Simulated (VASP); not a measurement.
Set up this calculation in VASP 6.6.1, as the native input.

```
Task                   : single point
Functional             : PBE
Potentials or basis    : VASP PAW PBE potentials, release 64 (C, N)
Cutoff                 : 520 eV
k mesh                 : 2 × 2 × 1
Occupations            : gaussian, width 0.02 eV
Spin                   : no spin polarisation
Dipole correction      : no
Further INCAR settings : LREAL = Auto; ALGO = Normal; EDIFF = 1e-06; NBANDS = 57
```

The structure of C9N lies in POSCAR:

```
C9N
1.0
    7.3980000000      0.0000000000      0.0000000000
   -3.6990000000      6.4068560000      0.0000000000
    0.0000000000      0.0000000000     13.0000000000
C N
18 2
Direct
   -0.0002029107     -0.0055574840      0.0632836154
    0.2208208939      0.1063982084      0.0632793846
   -0.0002246810      0.3277693458      0.0632373077
    0.2208235767      0.4397601569      0.0632608462
   -0.0002193175      0.6611117840      0.0632767692
    0.2208204157      0.7730933862      0.0632913077
    0.3331011684     -0.0055573280      0.0632836923
    0.5541658819      0.1064228695      0.0632545385
    0.3331220904      0.3277802716      0.0632704615
    0.5541512391      0.4397350276      0.0632548462
    0.3331308495      0.6611108475      0.0632746923
    0.5541479404      0.7730752806      0.0632781538
    0.6664690164     -0.0055596692      0.0632556154
    0.8874782356      0.1064174066      0.0632515385
    0.6664328381      0.3277478064      0.0632252308
    0.8874888980      0.4397350276      0.0632370000
    0.6664470489      0.6610871229      0.0632961538
    0.8874989185      0.7730743441      0.0632970000
    0.7781761452      0.4237237422      0.3534423846
    0.7241673933      0.5374756355      0.3615960769
```

The cell was built by a generator and needn't be a form met in nature.

These files were run (other wordings do the same):

INCAR

```
PREC = Accurate ; ENCUT = 520
EDIFF = 1E-6 ; ISMEAR = 0
SIGMA = 0.02 ; LREAL = Auto
LASPH = T ; NELM = 60
ALGO = Normal ; ISIF = 2
LWAVE = F ; LCHARG = F
GGA = PE ; NBANDS = 57
```

KPOINTS

```
Automatic mesh
0
Gamma
  2 2 1
```

Potentials or basis: VASP PAW PBE potentials, release 64 (C, N).

The run is started by

```sh
$ cat potpaw_PBE.64/C/POTCAR potpaw_PBE.64/N/POTCAR > POTCAR
$ mpirun -np 1 vasp_std > vasp.out
```

It gave:

```yaml
Largest_force: 1.709 eV/Å
Band_gap_on_the_k_mesh: 0.16 eV, direct
```

Caveat: the k mesh is coarse (spacing up to 0.49 Å⁻¹), so the values aren't converged; the standard files for N, O and F lose accuracy on very short bonds.

It took 8.5 min on 1 thread of Intel(R) Xeon(R) Platinum 8488C (Sapphire Rapids), on a shared host, peak memory 0.61 GiB.
